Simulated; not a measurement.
A sheet of AlCl3 under strain

A free-standing layer, 8 atoms in a cell of 5.950 × 5.950 Å at 120° (MX3 type), 2.67 Å between its outer nuclei, built from a prototype, its stability not tested in these runs. The program: PBE+D3(BJ), PAW, 420 eV, 6×6×1 mesh. It is strained by x per cent equally along both axes, atoms relaxed; y is the tensile stress along x per length. The small cell can't ripple, as a free sheet would under compression.

```tsv
x (%)	y (N/m)
-4.0	-2.69
-2.0	-1.22
0.0	-0.01
2.0	1.02
4.0	1.91
7.0	?
```

Problem. Fit y = c1 x + c2 x² to the other rows, give the stiffness, and predict the missing row.

Solution. Least squares on the rows shown. y = 0.5720 x − 0.02441 x². The stiffness C11 + C12 is 100 c1 = 57 N/m, and the parabola would peak at x = 12 %, far outside the rows, so that is no strength. At x = 7.0 the fit asked for gives 2.81 N/m. The run gave 3.06 N/m, so the fit is 0.25 N/m too low, 4.3 % of the span of the series, against an rms of 0.02 N/m on the fitted rows. The row lies outside the fitted range. With a term in x³ added, a fit to the same known rows predicts 3.12 N/m, so most of the miss is curvature that the known rows already hold.

Wall-clock times with 8 atoms in the input, where recorded: PBE+D3(BJ) cell relaxation, 22 s; PBE+D3(BJ) relaxation (5 runs), 44 to 52 s each. They ran on 2 threads of Intel Xeon Platinum 8488C (Sapphire Rapids). Each time covers all that its run computed. The hosts were shared with other jobs. The program was a development build.
